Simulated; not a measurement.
The structure comes from a relaxation in the same program, started in the wurtzite type, and has space group P6_3mc. Whether it is a known phase or the ground state wasn't checked.

GeSe: DFT, PBE, all-electron LAPW, scalar-relativistic.

```yaml
crystal:
  lattice:
    - [4.7902833933, 0.0, 0.0]
    - [-2.3951416966, 4.1485071099, 0.0]
    - [0.0, 0.0, 5.8658997548]
  atoms:
    - { symbol: Ge, position: [0.3333333333, 0.6666666667, -0.0339820288] }
    - { symbol: Ge, position: [0.6666666667, 0.3333333333, 0.4660179712] }
    - { symbol: Se, position: [0.3333333333, 0.6666666667, 0.4099820288] }
    - { symbol: Se, position: [0.6666666667, 0.3333333333, 0.9099820288] }
kpoints:
  mp_grid: { grid: [11, 11, 6] }
  band_path:
    path:
      - [0.0, 0.0, 0.0]
      - [0.5, 0.0, 0.0]
      - [0.3333333333, 0.3333333333, 0.0]
      - [0.0, 0.0, 0.0]
      - [0.0, 0.0, 0.5]
      - [0.5, 0.0, 0.5]
      - [0.3333333333, 0.3333333333, 0.5]
      - [0.0, 0.0, 0.5]
      - [0.5, 0.0, 0.5]
    npoints: 8
scf:
  occupations: { method: fermi_dirac, width: 0.05 }
hamiltonian:
  xc: pbe
  pseudopotentials: { kind: all_electron, lapw: { basis_error: 0.0005 } }
output:
  forces: true
  stress: true
  eigenvalues: true
  populations: true
  dos: { projected: true, de: 0.2, e_range: [-14, 8] }
```

Output:

```
Ge: projections on atomic orbitals take those of the free atom 1s2 2s2 2p6 3s2 3p6 3d10 4s2 4p2, of charge +0.00 (hamiltonian.pseudopotentials.projection_atoms)
Se: projections on atomic orbitals take those of the free atom 1s2 2s2 2p6 3s2 3p6 3d10 4s2 4p4, of charge +0.00 (hamiltonian.pseudopotentials.projection_atoms)
LAPW: plane waves up to 8.635 Å⁻¹, error target 5.0e-4 eV per atom; small_component_spin mean_spin; Ge in spheres of 1.318 Å, 22 of its electrons in bands, Dirac shells []; Se in spheres of 1.286 Å, 24 of its electrons in bands, Dirac shells []
Engine: dft
Pseudopotentials: kind: all_electron
Pseudopotential: Ge, LAPW, valence charge 22, Koelling and Harmon's equation, gaussian nucleus
Pseudopotential: Se, LAPW, valence charge 24, Koelling and Harmon's equation, gaussian nucleus
Functional definition: PBE
  parameter kappa = 0.804
  parameter beta = 0.06672455060314922
  exchange = pbe_x(kappa = kappa, mu = beta*pi^2/3)
  correlation = pbe_c(beta = beta)
Crystal: 4 atoms, lattice volume = 116.570 Å³
Basis set: ecut = 284.06158727757906 eV, 1289 PW (Γ), exchange–correlation at level 2
Bands: 56, of which v1, the nominal top of the filled ones, is band 46 counted from 1 (45 counted from 0)
Symmetry: 12 space group operations
Space group: P63mc (ITA 186), of the structure as read, at distance tolerance 4.9e-5 Å
k-points: 64 of 726 (time reversal used)
Non-local potential: Ge, projectors of the file, none
Non-local potential: Se, projectors of the file, none
Initial density: superposition of atomic densities (chi_scale 0.1, normalization cell, long waves kept (reshape's long-wave potential 0.00 eV rms))
Initial wavefunctions: plane waves of lowest kinetic energy (no species holds an atomic orbital)
Functional: x = pbe(κ = 0.804, μ = 0.2195149727645171), c = pbe(β = 0.06672455060314922)
iter 1 solved again at ethr=1.15e-3 eV; its pass at ethr=1.00e-1 eV (dr2=1.06e0 eV) is discarded
SCF iter   1: F=—  HF=-246484.726746 eV  |F-HF|=—  |Δ(HF+E_count)|=         —  Δρ=2.08e-2  dr2=1.06e0  ethr=1.15e-3  ⟨swp⟩=2.0  Hψ=22371  notcnv=0
preconditioner: auto → Resta (q_TF=auto, 2.623 Å⁻¹)  ε∞=2.2  [insulator: Δε(μ)=1.286 eV  Ē_g=19.737 eV  σ=0.050 eV  W_gap=1.00  n_scr=22 (ndim 8)  ℏωp=21.8 eV  f_vac=0.213  D(μ)=0.00/eV (n_scr^D=0)  ε∞_Penn≈2.2]
iter 2 solved again at ethr=1.09e-4 eV; its pass at ethr=1.15e-3 eV (dr2=1.00e-1 eV) is discarded
SCF iter   2: F=—  HF=-246484.451349 eV  |F-HF|=—  |Δ(HF+E_count)|=   2.75e-1  Δρ=7.92e-3  dr2=1.00e-1  ethr=1.09e-4  ⟨swp⟩=2.0  Hψ=18184  notcnv=0
SCF iter   3: F=—  HF=-246484.447959 eV  |F-HF|=—  |Δ(HF+E_count)|=   3.39e-3  Δρ=4.41e-3  dr2=3.75e-2  ethr=1.09e-4  ⟨swp⟩=2.0  Hψ=10286  notcnv=0
SCF iter   4: F=—  HF=-246484.451761 eV  |F-HF|=—  |Δ(HF+E_count)|=         —  Δρ=9.63e-4  dr2=1.95e-3  ethr=4.08e-5  ⟨swp⟩=2.0  Hψ=10817  notcnv=0
the basis was enlarged: its passes take 272.5 KiB over the memory plan, 1 of 1 planned eigensolver slots
SCF iter   5: F=—  HF=-246484.450758 eV  |F-HF|=—  |Δ(HF+E_count)|=   1.00e-3  Δρ=3.44e-4  dr2=2.53e-4  ethr=2.12e-6  ⟨swp⟩=2.8  Hψ=10442  notcnv=0
SCF iter   6: F=—  HF=-246484.451129 eV  |F-HF|=—  |Δ(HF+E_count)|=   3.71e-4  Δρ=1.43e-4  dr2=4.90e-5  ethr=2.75e-7  ⟨swp⟩=3.0  Hψ=10692  notcnv=0
SCF iter   7: F=—  HF=-246484.451209 eV  |F-HF|=—  |Δ(HF+E_count)|=   8.01e-5  Δρ=5.67e-5  dr2=6.36e-6  ethr=5.32e-8  ⟨swp⟩=3.0  Hψ=10816  notcnv=0
SCF iter   8: F=—  HF=-246484.451235 eV  |F-HF|=—  |Δ(HF+E_count)|=   2.58e-5  Δρ=1.70e-5  dr2=5.53e-7  ethr=6.91e-9  ⟨swp⟩=3.0  Hψ=10881  notcnv=0
SCF iter   9: F=-246484.451238 eV  HF=-246484.451238 eV  |F-HF|=1.63e-7  |Δ(HF+E_count)|=   2.95e-6  Δρ=4.17e-6  dr2=2.23e-8  ethr=6.01e-10  ⟨swp⟩=3.0  Hψ=10885  notcnv=0
SCF 1 converged in 9 iterations: F = -246484.451238 eV  dr2 = 2.23e-8
NSCF: frozen V_eff on 65 k-points
SCF converged after 9 iterations
Free energy (F): -246484.451238 eV
Harris-Foulkes:  -246484.451238 eV  (|F-HF|=1.63e-7)
Internal energy: -246484.451231 eV  (E = F + TS)
E sigma→0 (E₀):  -246484.451234 eV
Entropy (-TS):   -0.000007 eV (-0.002 meV/atom)
Fermi energy:    7.350372 eV
--- Per-component energies (eV) ---
  E_band       = -5520.490755
  E_kinetic    = 252014.151957
  E_xc         = -9127.728182
  E_electrostatic = -489370.875005  (all electrons and nuclei)
  E_smearing   = -0.000007  (= −TS)
  E_closure    = 0.000000  (closes the sum)
  E_atoms      = -246467.943849  (free atoms, spherical and without spin; not in F)
  Σ components = -246484.451238   (vs F -246484.451238, Δ=0.00e0)
  Basis errors (estimates in eV, not in F): energy 2.2e-4 per atom: plane waves 2.1e-4 (1.2e-4 summed), levels above the bands 2.6e-72, relativity 4.1e-8, radial functions 1.7e-5, core shells 3.4e-10; eigenvalues (radial functions only) 5.6e-7; not estimated: angular momenta, meshes, grids; target (lapw.basis_error) 5.0e-4; muffin-tin radii Ge 1.318 Å, Se 1.286 Å
--- Forces (eV/Å), atoms counted from 1 ---
  atom   1  Ge    -0.00000000    -0.00000000     0.00218484
  atom   2  Ge     0.00000000     0.00000000     0.00218484
  atom   3  Se    -0.00000000    -0.00000000    -0.00219358
  atom   4  Se     0.00000000     0.00000000    -0.00219358
  max |Σ_I F_I| component: 1.75e-5 eV/Å
--- Stress (GPa, compression-positive) ---
        0.007085       0.000000      -0.000000
        0.000000       0.007085       0.000000
       -0.000000       0.000000      -0.033750
  P = ⅓ Tr σ = -0.0065 GPa (-0.065 kbar)
--- Band table (eV; the first three rows and the last of 64) ---
  k-point 0: bands = ["-201.0876", "-201.0876", "-157.0596", "-157.0596", "-140.5580", "-140.5580", "-140.5524", "-140.5524", "-140.5524", "-140.5524", "-104.1991", "-104.1991", "-104.1990", "-104.1990", "-104.1730", "-104.1730", "-40.7706", "-40.7705", "-40.7670", "-40.7670", "-40.7667", "-40.7667", "-40.7622", "-40.7622", "-40.7622", "-40.7622", "-17.9499", "-17.9499", "-17.9498", "-17.9498", "-17.9354", "-17.9307", "-17.9307", "-17.9290", "-17.9262", "-17.9262", "-7.0250", "-5.6482", "-0.6963", "1.3557", "2.3586", "3.2692", "3.2692", "4.7856", "4.7916", "4.7916", "7.8735", "7.8735", "9.7590", "9.7590", "11.0540", "11.9782", "13.0062", "13.0062", "13.4177", "15.5887"]
  k-point 1: bands = ["-201.0876", "-201.0876", "-157.0596", "-157.0596", "-140.5580", "-140.5580", "-140.5524", "-140.5524", "-140.5524", "-140.5524", "-104.1991", "-104.1991", "-104.1990", "-104.1990", "-104.1730", "-104.1730", "-40.7705", "-40.7705", "-40.7670", "-40.7670", "-40.7668", "-40.7668", "-40.7622", "-40.7622", "-40.7622", "-40.7622", "-17.9499", "-17.9499", "-17.9498", "-17.9498", "-17.9349", "-17.9303", "-17.9303", "-17.9293", "-17.9264", "-17.9264", "-6.9509", "-5.7647", "-0.6722", "1.0324", "2.7628", "3.3513", "3.3513", "4.6638", "4.6638", "5.2305", "7.9347", "7.9347", "9.5416", "9.5416", "10.0723", "12.1255", "12.5637", "13.3943", "13.3943", "14.9445"]
  k-point 2: bands = ["-201.0876", "-201.0876", "-157.0596", "-157.0596", "-140.5580", "-140.5580", "-140.5524", "-140.5524", "-140.5524", "-140.5524", "-104.1991", "-104.1991", "-104.1990", "-104.1990", "-104.1730", "-104.1730", "-40.7705", "-40.7705", "-40.7669", "-40.7669", "-40.7668", "-40.7668", "-40.7622", "-40.7622", "-40.7622", "-40.7622", "-17.9499", "-17.9499", "-17.9499", "-17.9499", "-17.9336", "-17.9304", "-17.9294", "-17.9294", "-17.9272", "-17.9272", "-6.7382", "-6.0603", "-0.5161", "0.4117", "3.5870", "3.5870", "3.8087", "4.3376", "4.3376", "5.8561", "8.1506", "8.1506", "8.8325", "9.0529", "9.0529", "10.9204", "12.4966", "13.9390", "14.4593", "14.4593"]
  k-point 63: bands = ["-201.0876", "-201.0876", "-157.0596", "-157.0596", "-140.5580", "-140.5580", "-140.5524", "-140.5524", "-140.5524", "-140.5524", "-104.1990", "-104.1990", "-104.1990", "-104.1990", "-104.1730", "-104.1730", "-40.7705", "-40.7705", "-40.7669", "-40.7669", "-40.7669", "-40.7669", "-40.7622", "-40.7622", "-40.7622", "-40.7622", "-17.9504", "-17.9504", "-17.9489", "-17.9489", "-17.9317", "-17.9317", "-17.9286", "-17.9286", "-17.9278", "-17.9278", "-6.0063", "-6.0063", "-1.6534", "-1.6534", "2.7833", "2.7833", "4.8972", "4.8972", "6.8137", "6.8137", "8.1529", "8.1529", "8.9939", "8.9939", "11.2653", "11.2653", "12.8148", "12.8148", "15.1610", "15.1610"]
--- Löwdin populations: 4 sites ---
  site symbol       q [e]
     0     Ge     31.8207
     1     Ge     31.8207
     2     Se     34.1233
     3     Se     34.1233
  spilling = 0.000849 (of n_electrons = 132.000000)
```

populations.tsv:

```
# site	symbol	l	j	q
# orbitals = lowdin
# n_electrons = 132.000000
# spilling = 0.000849
# projection_atom_Ge: 1s2 2s2 2p6 3s2 3p6 3d10 4s2 4p2
# projection_atom_Se: 1s2 2s2 2p6 3s2 3p6 3d10 4s2 4p4
0	Ge	0_1S	-	1.999999
0	Ge	0_2S	-	1.999955
0	Ge	0_3S	-	1.998920
0	Ge	0_4S	-	1.893349
0	Ge	1_2P	-	5.999999
0	Ge	1_3P	-	5.999415
0	Ge	1_4P	-	1.929936
0	Ge	2_3D	-	9.999148
1	Ge	0_1S	-	1.999999
1	Ge	0_2S	-	1.999955
1	Ge	0_3S	-	1.998920
1	Ge	0_4S	-	1.893349
1	Ge	1_2P	-	5.999999
1	Ge	1_3P	-	5.999415
1	Ge	1_4P	-	1.929936
1	Ge	2_3D	-	9.999148
2	Se	0_1S	-	1.999996
2	Se	0_2S	-	1.999809
2	Se	0_3S	-	1.995921
2	Se	0_4S	-	1.817728
2	Se	1_2P	-	5.999997
2	Se	1_3P	-	5.999081
2	Se	1_4P	-	4.311230
2	Se	2_3D	-	9.999497
3	Se	0_1S	-	1.999996
3	Se	0_2S	-	1.999809
3	Se	0_3S	-	1.995921
3	Se	0_4S	-	1.817728
3	Se	1_2P	-	5.999997
3	Se	1_3P	-	5.999081
3	Se	1_4P	-	4.311230
3	Se	2_3D	-	9.999497
```

Run time: the run behind this (4 atoms in its input) took 3.4 min (wall time) on one thread (processor not recorded). The program was a development build.
